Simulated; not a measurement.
Level of theory: DFT PBE, scalar-relativistic, plane waves, PAW. All cells share a 420 eV cutoff and Γ-centred k meshes spaced at most about 0.3 Å⁻¹ (about 0.25 or finer for metals, 2π included). No spin polarisation in the final relaxations.

Temperature and zero-point effects are left out. All come from trial cells, and lower structures may exist.

**Question.** Order these relaxed structures of Hf2Ge3 by energy, lowest first, with the energy over the lowest of them.
A.

```xyz
5
Lattice="5.8847 0.0000 0.0000 -2.9423 5.0963 0.0000 0.0000 0.0000 4.2539" Properties=species:S:1:pos:R:3 pbc="T T T"
Hf    0.0000    3.3975    2.1269
Hf    2.9423    1.6988    2.1269
Ge    1.4712    2.5481    0.0000
Ge    2.9423    0.0000    0.0000
Ge   -1.4712    2.5481    0.0000
```

B.

```xyz
5
Lattice="5.2673 0.0000 0.0000 -2.6337 4.5617 0.0000 0.0000 0.0000 5.6724" Properties=species:S:1:pos:R:3 pbc="T T T"
Hf    0.0000    0.0000    4.1655
Hf    0.0000    0.0000    1.5068
Ge    2.6337    0.0000    2.8362
Ge   -1.3168    2.2808    2.8362
Ge    1.3168    2.2808    2.8362
```

C.

```xyz
10
Lattice="6.2826 0.0000 0.0000 0.0000 6.2826 0.0000 0.0000 0.0000 6.2826" Properties=species:S:1:pos:R:3 pbc="T T T"
Hf    1.5707    1.5707    1.5707
Hf    1.5707    4.7120    4.7120
Hf    4.7120    4.7120    1.5707
Hf    4.7120    1.5707    4.7120
Ge    0.0000    3.1413    3.1413
Ge    0.0000    3.1413    0.0000
Ge    3.1413    0.0000    3.1413
Ge    0.0000    0.0000    3.1413
Ge    3.1413    0.0000    0.0000
Ge    3.1413    3.1413    0.0000
```

D.

```xyz
5
Lattice="4.7021 0.0000 0.0000 -2.3511 4.0722 0.0000 0.0000 0.0000 5.5673" Properties=species:S:1:pos:R:3 pbc="T T T"
Hf    0.0000    2.7148    0.6911
Hf    2.3511    1.3574    4.8762
Ge    0.0000    0.0000    0.0000
Ge    0.0000    2.7148    3.4399
Ge    2.3511    1.3574    2.1273
```

**Answer.** A (0 meV/atom), D (37 meV/atom), C (389 meV/atom), B (837 meV/atom). Forms: A P6/mmm; D P-3m1; C Pn-3m; B P6/mmm. Counting Ge atoms around Hf (those within 1.25 times the shortest such distance or 1.15 times the sum of covalent radii): A has Hf 6; D has Hf 8; C has Hf 6; B has Hf 6. B holds Ge–Ge nets (shortest 2.63 Å) (bonds between like non-metal atoms; other contacts aren't counted).

These runs have no spin–orbit coupling, which can matter for Hf. Cells relaxed within their symmetry can be saddle points. Some structure types and database cells were kept out of the candidates from the start, so a known form may be missing.

Run times: 3 of the runs behind this (PBE cell relaxation; inputs of 5 atoms) took 2 to 4.8 min of wall time each, on one thread of Intel Xeon at 2.7 GHz. Launch command: `dft run input.yaml --threads 1 --pin off --max-ram 2560MiB --backend cpu --events-out ev --progress --plain --runs-dir out`. The hosts were shared with other jobs. The program was a development build.
